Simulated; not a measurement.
Settings compared: V$_{3}$GeH

The input file (plane waves):

```yaml
crystal:
  lattice:
    - [5.365106, 0.0, 0.0]
    - [-2.682553, 4.646321, 0.0]
    - [-2.682553, 1.548774, 5.369542]
  atoms:
    - { symbol: V, position: [0.9112, 0.7188, 0.7446] }
    - { symbol: V, position: [0.2812, 0.4478, 0.7446] }
    - { symbol: V, position: [0.5522, 0.0888, 0.7446] }
    - { symbol: V, position: [0.0888, 0.2812, 0.2554] }
    - { symbol: V, position: [0.7188, 0.5522, 0.2554] }
    - { symbol: V, position: [0.4478, 0.9112, 0.2554] }
    - { symbol: H, position: [0.3302, 0.6698, 0.9906] }
    - { symbol: H, position: [0.6698, 0.3302, 0.0094] }
    - { symbol: Ge, position: [0.059, 0.941, 0.177] }
    - { symbol: Ge, position: [0.941, 0.059, 0.823] }
  symmetry: { tolerance: 0.0003 }
kpoints:
  mp_grid: { grid: [4, 4, 4], shift: [0, 0, 0] }
magnetization:
  spin_polarized: false
scf:
  occupations: { method: fermi_dirac }
hamiltonian:
  pseudopotentials: { kind: paw }
  xc: r2scan
basis:
  ecutwfc: 500
output:
  forces: true
  stress: true
  eigenvalues: true
```

Launch command:

```bash
dft run input.yaml --threads 1 --pin off --max-ram 2560MiB --backend cpu --events-out ev --progress --plain --runs-dir out
```

Origin of the cell: a known structure type with other elements, at an estimated volume, so it need not be a known compound.

The smearing width isn't typed, so it takes its default of 0.1 eV.

Output of this run (shortened):

```
Warning: crystal.lattice misses the space group found at crystal.symmetry.tolerance 3.0e-4 in a digit that the deck types, which is why this is a warning: making the lattice exact moves one o […]
Pseudopotentials: kind: paw
Pseudopotential: V, paw, valence charge 13, recommended cutoff 500 eV (meta_gga), V.paw
Pseudopotential: H, paw, valence charge 1, recommended cutoff 500 eV (meta_gga), H.paw
Pseudopotential: Ge, paw, valence charge 14, recommended cutoff 500 eV (meta_gga), Ge.paw
Functional definition: r2SCAN
  exchange = r2scan_x(k0 = k0, k1 = k1, a1 = a1)
  correlation = r2scan_c
Crystal: 10 atoms, lattice volume = 133.852 Å³
Basis set: ecut = 500 eV, 3385 PW (Γ), exchange–correlation on 160×160×192 points (64 copies of the dense FFT grid, shifted against one another)
Bands: 65, of which v1, the nominal top of the filled ones, is band 54 counted from 1 (53 counted from 0)
[… 11 lines left out …]
Initial density: superposition of atomic densities (neutral atoms: chi_scale 0, normalization atom), corrected by the library's trained network
Functional: x = r2scan, c = r2scan; τ floored in thin density (d = 2e-4 eV/Å³)
SCF iter   1: F=—  HF=-26122.473541 eV  Δρ=1.65e-2  dr2=2.05e-1  dr2_τ=2.35e-1
SCF iter   2: F=—  HF=-26122.744598 eV  Δρ=8.49e-3  dr2=4.00e-2  dr2_τ=3.62e-3
SCF iter   3: F=—  HF=-26122.760911 eV  Δρ=5.23e-3  dr2=1.44e-2  dr2_τ=1.09e-3
SCF iter   4: F=—  HF=-26122.771242 eV  Δρ=1.24e-3  dr2=1.24e-3  dr2_τ=4.22e-5
SCF iter   5: F=—  HF=-26122.771660 eV  Δρ=3.03e-4  dr2=1.10e-4  dr2_τ=3.02e-6
SCF iter   6: F=—  HF=-26122.771708 eV  Δρ=1.53e-4  dr2=2.56e-5  dr2_τ=1.11e-6
SCF iter   7: F=—  HF=-26122.771745 eV  Δρ=4.15e-5  dr2=1.95e-6  dr2_τ=7.71e-8
SCF iter   8: F=—  HF=-26122.771747 eV  Δρ=2.04e-5  dr2=4.53e-7  dr2_τ=1.54e-8
SCF iter   9: F=-26122.771747 eV  HF=-26122.771747 eV  Δρ=4.39e-6  dr2=1.85e-8  dr2_τ=1.63e-9
SCF 1 converged in 9 iterations: F = -26122.771747 eV  dr2 = 1.85e-8
SCF converged after 9 iterations
Free energy (F): -26122.771747 eV
Harris-Foulkes:  -26122.771747 eV  (|F-HF|=1.09e-11)
Internal energy: -26122.395716 eV  (E = F + TS)
E sigma→0 (E₀):  -26122.583731 eV
Entropy (-TS):   -0.376031 eV (-37.603 meV/atom)
Fermi energy:    13.245076 eV
--- Per-component energies (eV) ---
  E_band       = -1443.377213
  E_kinetic    = 2279.112901
  E_local      = -11896.136781  (includes V_loc(G=0)·N_el)
  E_nonlocal   = 592.192504
  E_hartree    = 5327.035111
  E_xc         = -917.309690
  E_vxc        = -1269.302333  (∫ρ·V_xc dr)
  E_paw        = -10802.466477  (= ΣΔE_a)
  E_vpaw       = -1887.121794  (= ΣTr[D̂ρ^β])
  E_aug_tail   = 0.000381  (compensation charges beyond the density's cutoff)
  E_vtau       = 83.798175  (kinetic-family band-sum trace: ∫τ·v_τ [+ j·A + Jᵃ·Aᵃ] dr)
  E_ewald      = -10701.057448
  E_core_change = -3.766217  (= ΣΔE_core)
  E_smearing   = -0.376031  (= −TS)
  Σ components = -26122.771747   (vs F -26122.771747, Δ=0.00e0)
--- Forces (eV/Å), atoms counted from 1 ---
  atom   1  V      3.881501    -7.227328    -1.381342
[… 4 lines left out …]
  atom   6  V      8.199800    -0.252186     1.381343
  atom   7  H      0.000000     0.000000     0.036297
  atom   8  H     -0.000000    -0.000000    -0.036297
  atom   9  Ge     0.000000     0.000000     8.436149
  atom  10  Ge    -0.000000    -0.000000    -8.436149
  max |Σ_I F_I| component: 1.78e-15 eV/Å
--- Stress (GPa, compression-positive) ---
       33.859838      -0.000007       0.000000
        0.000007      33.859838      -0.000001
       -0.000000      -0.000001       8.351688
  P = ⅓ Tr σ = 25.3571 GPa (253.571 kbar)
```

The same input was run again with these changes:

1. `kpoints.mp_grid.grid` [4, 4, 4] → [3, 3, 3]; `hamiltonian.dispersion` default → d4; `scf.convergence.dr2_threshold` default → 1.0e-05
2. `hamiltonian.xc` r2scan → pbesol
3. `hamiltonian.hubbard` default → { sites: [{ species: V, l: d, u_eff: 3.0 }], double_counting: fll }; `hamiltonian.xc` r2scan → lda
4. `scf.occupations.width` default → 0.005; `kpoints.mp_grid.shift` [0, 0, 0] → [0.5, 0.5, 0.5]

```csv
run,end,SCF iterations,P (GPa),max force component (eV/Å),moment (μB),ΔE(σ→0) (meV/atom)
base,converged,9,25.36,8.436,–,0
1,converged,7,24.21,8.435,–,–
2,converged,8,22.41,8.300,–,–
3,converged,14,23.21,8.224,–,–
4,converged,12,25.06,8.433,–,-1.67
```

Energies are compared only where functional, datasets, charge and starting cell are the same.

Not properties of the system: run 1 (too coarse or loose: `kpoints.mp_grid.grid` = [3, 3, 3], `scf.convergence.dr2_threshold` = 1.0e-05).

Caveats of the base run: no spin polarisation, so a magnetic state may lie lower; the given cell is far from equilibrium, with atoms too close or a volume far off; the k mesh is coarse if the cell is a metal.

Run 1: the SCF threshold is loose for forces.
Run 4: the k mesh keeps only part of the crystal's symmetry.

The base run took 27 s on 1 thread of Intel(R) Xeon(R) Platinum 8259CL CPU @ 2.50GHz (Skylake/Cascade Lake), on a shared host, peak memory 0.84 GiB, from the program's own first density.
